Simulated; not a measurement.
**Mo₂C under strain: Quadrupolar parameters**

The cell is an entry of the Crystallography Open Database (COD), relaxed with PBE at fixed cell and then changed (z stretched by 1 %, ions relaxed).

```xyz
12
Lattice="4.7350 0.0000 0.0000 0.0000 6.0250 0.0000 0.0000 0.0000 5.2621" Properties=species:S:1:pos:R:3 pbc="T T T"
Mo    1.1643    0.7344    0.4173
Mo    1.2032    2.2781    3.0484
Mo    3.5318    2.2781    4.8448
Mo    3.5707    0.7344    2.2137
Mo    3.5707    5.2906    4.8448
Mo    3.5318    3.7469    2.2137
Mo    1.2032    3.7469    0.4173
Mo    1.1643    5.2906    3.0484
C     0.0000    2.2700    1.3155
C     2.3675    0.7425    3.9466
C     0.0000    3.7550    3.9466
C     2.3675    5.2825    1.3155
```

Atom numbers follow the list; atoms alike are taken as one site, whose name carries the number of the first.

All values are calculated (DFT, PBE, plane waves and PAW, scalar-relativistic, 420 eV cutoff, Γ-centred 9×7×9 k-points, Fermi–Dirac smearing 0.05 eV), not measured.

Conventions: |V_zz| ≥ |V_yy| ≥ |V_xx|, η = (V_xx − V_yy)/V_zz, C_Q = eQV_zz/h. Directions are in the Cartesian axes of the cell vectors above, for the atom listed; none is given where the gradient is under 0.02 or η is above 0.95.

```json
{"site": "Mo", "first atom": "1", "first shell": "3 C at 2.11–2.13 Å", "V_zz (10²¹ V/m²)": "-5.93", "η": "0.52", "direction of V_zz (x, y, z)": "0.73 -0.62 -0.30"}
{"site": "C", "first atom": "9", "first shell": "6 Mo at 2.11–2.13 Å", "V_zz (10²¹ V/m²)": "0.19", "η": "0.86", "direction of V_zz (x, y, z)": "1.00 0.00 -0.03"}
```

With no gap above 0.1 eV, as in a metal, the gradients can converge slowly in k. Without spin–orbit coupling (the program notes it for Mo) the gradients can shift by some per cent, and by up to a factor of two, as the program warns.

The relaxation (2 steps) took 16 s of wall time (62 s of CPU time) and 1.3 GiB at its peak, on 4 threads of Intel Xeon 6975P-C (Granite Rapids) (x86_64; 16 cores open to the job, memory cap 8.0 GiB, no GPU), a shared host with a load of 0.1 a core.
